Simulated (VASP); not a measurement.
Runs of VASP 6.6.1 on SiGeH2. The cell holds a slab with vacuum, 4 atoms: a = 3.949 Å, b = 3.949 Å, c = 32.000 Å, α = 90.00°, β = 90.00°, γ = 120.00°. The cell was built by a generator and needn't be a form met in nature.

```csv
task,cell,k mesh,smearing,gap on the mesh (eV),largest force (eV/Å)
single point,"P3m1, 108.06 Å³/atom",9 × 9 × 1,gaussian 0.02 eV,1.89,0.03
single point,"strain along x +0.020, atoms relaxed",9 × 9 × 1,gaussian 0.02 eV,1.66,0.03
relaxation of the atoms,"atoms relaxed from: strain along x +0.020, atoms relaxed",9 × 9 × 1,gaussian 0.02 eV,1.66,0.01
single point,"P3m1, 108.06 Å³/atom",6 × 6 × 1,gaussian 0.1 eV,1.88,0.03
single point,"P3m1, 108.01 Å³/atom",9 × 9 × 1,gaussian 0.02 eV,1.89,0.03
single point,"P3m1, 98.59 Å³/atom",6 × 6 × 1,gaussian 0.1 eV,(a),1.53
```

Alike in all rows: level PBE+D3(BJ); potentials or basis VASP PAW PBE potentials, release 64 (Si, Ge_d, H); no spin polarisation; cutoff (eV) 520.

Question: Estimate the missing entries.

Answer: (a) 2.13.

A k mesh can miss the band edges, and the runs leave out spin-orbit coupling on Ge.

Wall time of the runs with 4 atoms in the input: PBE+D3(BJ) single point (5 runs), 46 s to 3.3 min each; PBE+D3(BJ) relaxation, 5.8 min. They ran on one MPI rank of Intel Xeon 6975P-C (Granite Rapids). The times give a sense of scale, and aren't a controlled comparison. The hosts were shared, so the times are rough.
